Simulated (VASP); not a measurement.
# AlGaN2 (R3m) in VASP: single point with PBE

Aim: the single point of AlGaN2 with PBE.

All numbers are computed with VASP 6.6.1; they aren't measurements. Logs are shortened: lines on timing, memory, paths and dates and some standing lists are left out, and cuts for length are marked.

### Step 1. Starting point

Symmetry: R3m, No. 160, trigonal system. Conventional cell: a = 3.135 Å, b = 3.135 Å, c = 15.360 Å, α = 90.00°, β = 90.00°, γ = 120.00°. Al (site symmetry 3m) has 4 N at 1.88 to 1.91 Å as nearest neighbours. Around Ga (site symmetry 3m) lie 4 N at 1.93 to 1.96 Å. Around N (site symmetry 3m) lie 3 Al at 1.91 Å and 1 Ga at 1.96 Å. Around N (site symmetry 3m) lie 1 Al at 1.88 Å and 3 Ga at 1.93 Å.

The cell was built by a generator and needn't be a form met in nature.

### Step 2. Single point, PBE

Contents of INCAR:

```
PREC     = Accurate       # precision mode
ENCUT    = 520            # plane-wave cutoff, eV
EDIFF    = 1E-6           # SCF threshold, eV
ISMEAR   = 0              # smearing method
SIGMA    = 0.01           # smearing width, eV
LREAL    = False          # projectors in reciprocal space
LASPH    = True           # aspherical terms in the spheres
NELM     = 100            # most SCF steps
ALGO     = Normal         # electronic algorithm
ISIF     = 2              # what is computed and relaxed
LWAVE    = False          # write WAVECAR
LCHARG   = False          # write CHGCAR
GGA      = PE             # functional
NBANDS   = 21             # bands
```

Contents of KPOINTS:

```
regular mesh
0
Gamma
  8 8 8
```

Contents of POSCAR:

```
AlGaN2
1.0
    1.5677238938      0.9051258121      5.1201613511
   -1.5677238938      0.9051258121      5.1201613511
    0.0000000000     -1.8102516242      5.1201613511
Al Ga N
1 1 2
Direct
    1.0002576468      0.0002576468      0.0002576468
    0.4997971946      0.4997971946      0.4997971946
    0.3723428200      0.3723428200      0.3723428200
    0.8776023386      0.8776023386      0.8776023386
```

Potentials or basis: VASP PAW PBE potentials, release 64 (Al, Ga_d, N).

On the command line:

```console
$ cat potpaw_PBE.64/Al/POTCAR potpaw_PBE.64/Ga_d/POTCAR potpaw_PBE.64/N/POTCAR > POTCAR
$ mpirun -np 1 vasp_std > vasp.out
```

OUTCAR:

```text
PREC = Accurate
   ENCUT = 520
   EDIFF = 1E-6
   ISMEAR = 0
   LREAL = False
   LASPH = True
   NELM = 100
   ISIF = 2
   GGA = PE

 ion  position               nearest neighbor table
   1  0.000  0.000  0.000-   4 1.88   3 1.91   3 1.91   3 1.91   2 3.13   2 3.13   2 3.13   2 3.14
                             2 3.14   2 3.14
   2  0.500  0.500  0.500-   4 1.93   4 1.93   4 1.93   3 1.96   1 3.13   1 3.13   1 3.13   1 3.14
                             1 3.14   1 3.14
   3  0.372  0.372  0.372-   1 1.91   1 1.91   1 1.91   2 1.96
   4  0.878  0.878  0.878-   1 1.88   2 1.93   2 1.93   2 1.93

  LATTYP: Found a trigonal (rhomboedric) cell.
 ALAT       =     5.4307516242
 COS(alpha) =     0.8333331340

  Lattice vectors:

 A1 = (   1.5677238938,   0.9051258121,   5.1201613511)
 A2 = (  -1.5677238938,   0.9051258121,   5.1201613511)
 A3 = (   0.0000000000,  -1.8102516242,   5.1201613511)

Analysis of symmetry for initial positions (statically):
=====================================================================
 Subroutine PRICEL returns:
 Original cell was already a primitive cell.

 Routine SETGRP: Setting up the symmetry group for a
 trigonal (rhombohedral) supercell.

 Subroutine GETGRP returns: Found  6 space group operations
 (whereof  6 operations were pure point group operations)
 out of a pool of 12 trial point group operations.

The static configuration has the point symmetry C_3v.

Analysis of symmetry for dynamics (positions and initial velocities):
=====================================================================
 Subroutine PRICEL returns:
 Original cell was already a primitive cell.

 Routine SETGRP: Setting up the symmetry group for a
 trigonal (rhombohedral) supercell.

 Subroutine GETGRP returns: Found  6 space group operations
 (whereof  6 operations were pure point group operations)
 out of a pool of 12 trial point group operations.

The dynamic configuration has the point symmetry C_3v.

 Subroutine INISYM returns: Found  6 space group operations
 (whereof  6 operations are pure point group operations),
 and found     1 'primitive' translations

----------------------------------------------------------------------------------------

                                     Primitive cell

  volume of cell :      43.5927

  direct lattice vectors                    reciprocal lattice vectors
     1.567723894  0.905125812  5.120161351     0.318933711  0.184136464  0.065102115
[... 91 lines left out ...]
   LREAL  =      F    real-space projection
   EDIFFG = 0.1E-04   stopping-criterion for IOM
   NSW    =      0    number of steps for IOM
   IBRION =     -1    ionic relax: 0-MD 1-quasi-New 2-CG
   NFREE  =      0    steps in history (QN), initial steepest desc. (CG)
   ISIF   =      2    stress and relaxation
   ISYM   =      2    0-nonsym 1-usesym 2-fastsym
   POTIM  = 0.5000    time-step for ionic-motion
   TEBEG  =    0.0;   TEEND  =   0.0 temperature during run
   PSTRESS=    0.0 pullay stress
   NELECT =      26.0000    total number of electrons
   NUPDOWN=      -1.0000    fix difference up-down
   EMIN   =  10.00;   EMAX   =-10.00  energy-range for DOS
   EFERMI =   0.00;   METHOD = LEGACY
   ISMEAR =     0;   SIGMA  =   0.01  broadening in eV -4-tet -1-fermi 0-gaus
   EFERMI_NEDOS =   21; number of points for ismear=-14 and -15
   IALGO  =     38    algorithm
   IMIX   =      4    mixing-type and parameters
     AMIX     =   0.40;   BMIX     =  1.00
     AMIX_MAG =   1.60;   BMIX_MAG =  1.00
  volume/ion in A,a.u.               =      10.90        73.54
  Fermi-wavevector in a.u.,A,eV,Ry     =   1.378039  2.604116 25.837343  1.898991
  Thomas-Fermi vector in A             =   2.503137
   LORBIT       =      0    0 simple, 1 ext, 2 COOP (PROOUT), +10 PAW based schemes
   GGA     = PE    functional components
   LHFCALC =     F    Hartree Fock is set to
   AEXX    =    0.0000 exact exchange contribution
   IVDW    =     0    specifies the selected vdW correction
   LEPSILON=     F    determine dielectric tensor
   LRPA    =     F    only Hartree local field effects (RPA)
 non-spin polarized calculation
 Gauss-broadening in eV      SIGMA  =   0.01
  energy-cutoff  :      520.00
  volume of cell :       43.59
 maximum number of plane-waves:      1194
   NGX = 21   NGY = 21   NGZ = 21

 number of electron      26.0000004 magnetization

 Free energy of the ion-electron system (eV)
  ---------------------------------------------------
  ext. energy  EPLUGINS =         0.00000000
  ---------------------------------------------------
  free energy    TOTEN  =       -26.95519298 eV

  energy without entropy =      -26.95519298  energy(sigma->0) =      -26.95519298

 E-fermi :   5.8612     XC(G=0): -11.3355

 val. band max:        5.7892800361   @ k =   0.0000   0.0000   0.0000
 cond. band min:       8.5107713380   @ k =   0.0000   0.0000   0.0000
 fundamental gap:      2.7214913019
 Fermi energy:         5.8611895660

 k-point     1 :       0.0000    0.0000    0.0000
  band No.  band energies     occupation
      1      -9.8709      2.00000
      2      -8.5916      2.00000
      3      -7.3669      2.00000
      4      -7.3669      2.00000
      5      -7.0898      2.00000
      6      -7.0898      2.00000
[... 565 lines left out ...]
     20      17.6968      0.00000
     21      18.4209      0.00000

 [... further k-points ...]

------------------------ aborting loop because EDIFF is reached ----------------------------------------

  FORCE on cell =-STRESS in cart. coord.  units (eV):
  Direction    XX          YY          ZZ          XY          YZ          ZX
  --------------------------------------------------------------------------------------
  -------------------------------------------------------------------------------------
  Total        1.4473133      1.4473133      1.4398069      0.0000000      0.0000000     -0.0000000
  in kB       53.1936392     53.1936392     52.9177548      0.0000000      0.0000000     -0.0000000
  external PRESSURE =      53.1016777 kB  Pullay stress =       0.0000000 kB

 VOLUME and BASIS-vectors are now :
 -----------------------------------------------------------------------------
  energy-cutoff  :      520.00
  volume of cell :       43.59
      direct lattice vectors                 reciprocal lattice vectors
     1.567723894  0.905125812  5.120161351     0.318933711  0.184136464  0.065102115
    -1.567723894  0.905125812  5.120161351    -0.318933711  0.184136464  0.065102115
     0.000000000 -1.810251624  5.120161351     0.000000000 -0.368272928  0.065102115

 POSITION                                       TOTAL-FORCE (eV/Angst)
 -----------------------------------------------------------------------------------
      0.00000      0.00000      0.00396         0.000000      0.000000      0.009313
      0.00000      0.00000      7.67713         0.000000      0.000000     -0.007969
      0.00000      0.00000      5.71937         0.000000     -0.000000     -0.092981
      0.00000      0.00000     13.48040         0.000000      0.000000      0.091637
 -----------------------------------------------------------------------------------
    total drift:                                0.000000      0.000000      0.000114

  FREE ENERGIE OF THE ION-ELECTRON SYSTEM (eV)
  ---------------------------------------------------
  free  energy   TOTEN  =       -26.9551929827 eV

  energy  without entropy=      -26.9551929827  energy(sigma->0) =      -26.95519298
```

OSZICAR:

```text
N       E                     dE             d eps       ncg     rms          rms(c)
DAV:   1     0.191513505771E+03    0.19151E+03   -0.12363E+04  2936   0.181E+03
DAV:   2    -0.812831688259E+01   -0.19964E+03   -0.18729E+03  3029   0.443E+02
DAV:   3    -0.307538693561E+02   -0.22626E+02   -0.22331E+02  3233   0.113E+02
DAV:   4    -0.314230617906E+02   -0.66919E+00   -0.66805E+00  3247   0.212E+01
DAV:   5    -0.314389200163E+02   -0.15858E-01   -0.15857E-01  3339   0.309E+00    0.116E+01
DAV:   6    -0.269095458624E+02    0.45294E+01   -0.13904E+01  4018   0.491E+01    0.374E+00
DAV:   7    -0.269725736081E+02   -0.63028E-01   -0.11227E+00  2800   0.862E+00    0.278E+00
DAV:   8    -0.269724508905E+02    0.12272E-03   -0.17250E-01  3708   0.491E+00    0.115E+00
DAV:   9    -0.269548267100E+02    0.17624E-01   -0.48668E-02  3753   0.355E+00    0.376E-01
DAV:  10    -0.269550102096E+02   -0.18350E-03   -0.63858E-03  3151   0.554E-01    0.899E-02
DAV:  11    -0.269551717710E+02   -0.16156E-03   -0.33933E-04  3816   0.254E-01    0.278E-02
DAV:  12    -0.269551903166E+02   -0.18546E-04   -0.46871E-05  3174   0.833E-02    0.120E-02
DAV:  13    -0.269551927111E+02   -0.23945E-05   -0.43480E-06  3265   0.199E-02    0.776E-03
DAV:  14    -0.269551929827E+02   -0.27160E-06   -0.13644E-06  2390   0.156E-02
   1 F= -.26955193E+02 E0= -.26955193E+02  d E =-.768957E-27
```

stdout:

```text
POSCAR found type information on POSCAR AlGaN
 POSCAR found :  3 types and       4 ions
 scaLAPACK will be used
 LDA part: xc-table for (Slater+PW92), standard interpolation
 POSCAR, INCAR and KPOINTS ok, starting setup
 FFT: planning ... GRIDC
 FFT: planning ... GRID_SOFT
 FFT: planning ... GRID
 WAVECAR not read
 entering main loop
```

Wall time 98 s (1 thread of Intel Xeon Platinum 8488C (Sapphire Rapids), shared host); peak memory 0.26 GiB.

Results:

| Property | Result |
| --- | --- |
| Free energy | -26.9552 eV |
| Pressure | 5.3 GPa |
| Largest force | 0.093 eV/Å |
| Band gap on the k mesh | 2.72 eV, direct |

Forces on the atoms (eV/Å):
```
Al   0.000  0.000  0.009
Ga   0.000  0.000 -0.008
N    0.000  0.000 -0.093
N    0.000  0.000  0.092
```

A k mesh can miss the band edges. Expect the measured gap to be larger: semilocal functionals such as PBE lack the derivative discontinuity.
